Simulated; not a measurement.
The calculation used an electronic-structure code, DFT PBE, scalar-relativistic, plane waves, PAW. Settings: cutoff 420 eV, Γ-centred meshes spaced at most about 0.3 Å⁻¹, and about 0.25 Å⁻¹ or finer for metals (2π included), Gaussian smearing. Cells run with spin keep no moment; the others have no spin polarisation.

These are static total energies at zero pressure.

Question: Which of these relaxed structures of MgTi2N3 is the lowest in energy?
A.

```cif
data_structure
_symmetry_space_group_name_H-M 'Immm'
_symmetry_Int_Tables_number 71
_cell_length_a 3.0093
_cell_length_b 4.2447
_cell_length_c 9.1086
_cell_angle_alpha 90.000
_cell_angle_beta 90.000
_cell_angle_gamma 90.000
_cell_volume 116.35
loop_
_atom_site_label
_atom_site_type_symbol
_atom_site_symmetry_multiplicity
_atom_site_Wyckoff_symbol
_atom_site_fract_x
_atom_site_fract_y
_atom_site_fract_z
_atom_site_occupancy
Mg1 Mg 2 a 0.00000 0.00000 0.00000 1
Ti1 Ti 4 i 0.00000 0.00000 0.66481 1
N1 N 4 j 0.50000 0.00000 0.82687 1
N2 N 2 d 0.00000 0.50000 0.00000 1
```

B.

```cif
data_structure
_symmetry_space_group_name_H-M 'I4/mmm'
_symmetry_Int_Tables_number 139
_cell_length_a 3.0212
_cell_length_b 3.0212
_cell_length_c 12.7199
_cell_angle_alpha 90.000
_cell_angle_beta 90.000
_cell_angle_gamma 90.000
_cell_volume 116.10
loop_
_atom_site_label
_atom_site_type_symbol
_atom_site_symmetry_multiplicity
_atom_site_Wyckoff_symbol
_atom_site_fract_x
_atom_site_fract_y
_atom_site_fract_z
_atom_site_occupancy
Mg1 Mg 2 a 0.00000 0.00000 0.00000 1
Ti1 Ti 4 e 0.00000 0.00000 0.33870 1
N1 N 4 e 0.50000 0.50000 0.32982 1
N2 N 2 b 0.50000 0.50000 0.00000 1
```

C.

```cif
data_structure
_symmetry_space_group_name_H-M 'Cmcm'
_symmetry_Int_Tables_number 63
_cell_length_a 10.5253
_cell_length_b 6.1584
_cell_length_c 4.2644
_cell_angle_alpha 90.000
_cell_angle_beta 90.000
_cell_angle_gamma 90.000
_cell_volume 276.41
loop_
_atom_site_label
_atom_site_type_symbol
_atom_site_symmetry_multiplicity
_atom_site_Wyckoff_symbol
_atom_site_fract_x
_atom_site_fract_y
_atom_site_fract_z
_atom_site_occupancy
Mg1 Mg 4 c 0.50000 0.83899 0.75000 1
Ti1 Ti 8 g 0.83311 0.83720 0.75000 1
N1 N 8 g 0.17458 0.16060 0.75000 1
N2 N 4 c 0.50000 0.18984 0.75000 1
```

D.

```cif
data_structure
_symmetry_space_group_name_H-M 'P3m1'
_symmetry_Int_Tables_number 156
_cell_length_a 2.9794
_cell_length_b 2.9794
_cell_length_c 7.7283
_cell_angle_alpha 90.000
_cell_angle_beta 90.000
_cell_angle_gamma 120.000
_cell_volume 59.41
loop_
_atom_site_label
_atom_site_type_symbol
_atom_site_symmetry_multiplicity
_atom_site_Wyckoff_symbol
_atom_site_fract_x
_atom_site_fract_y
_atom_site_fract_z
_atom_site_occupancy
Mg1 Mg 1 a 0.00000 0.00000 0.85191 1
Ti1 Ti 1 a 0.00000 0.00000 0.50507 1
Ti2 Ti 1 c 0.66667 0.33333 0.17717 1
N1 N 1 b 0.33333 0.66667 0.02013 1
N2 N 1 b 0.33333 0.66667 0.34813 1
N3 N 1 c 0.66667 0.33333 0.65759 1
```

Answer: A. The next of these, B, lies 25 meV/atom higher. Forms: A Immm; B I4/mmm; C Cmcm; D P3m1. Counting N atoms around Mg and Ti (those within 1.25 times the shortest such distance or 1.15 times the sum of covalent radii, 1.27 where that leaves under three): A has Mg 6, Ti 6; B has Mg 6, Ti 6; C has Mg 5, Ti 5; D has Mg 6, Ti 6. All come from invented guesses. The lowest form computed isn't among them: it has Mg and Ti ordered on rock salt sites, space group P-3m1 (No. 164), 9.8 Å³/atom and lies 8 meV/atom below the best shown.

The k mesh leaves some 4 meV/atom of noise in the energy of each metallic cell. A magnetic state wasn't ruled out in cells without spin, among them Immm, I4/mmm. Cells relaxed within their symmetry can be saddle points. Some structure types and database cells were kept out of the candidates from the start, so a known form may be missing.
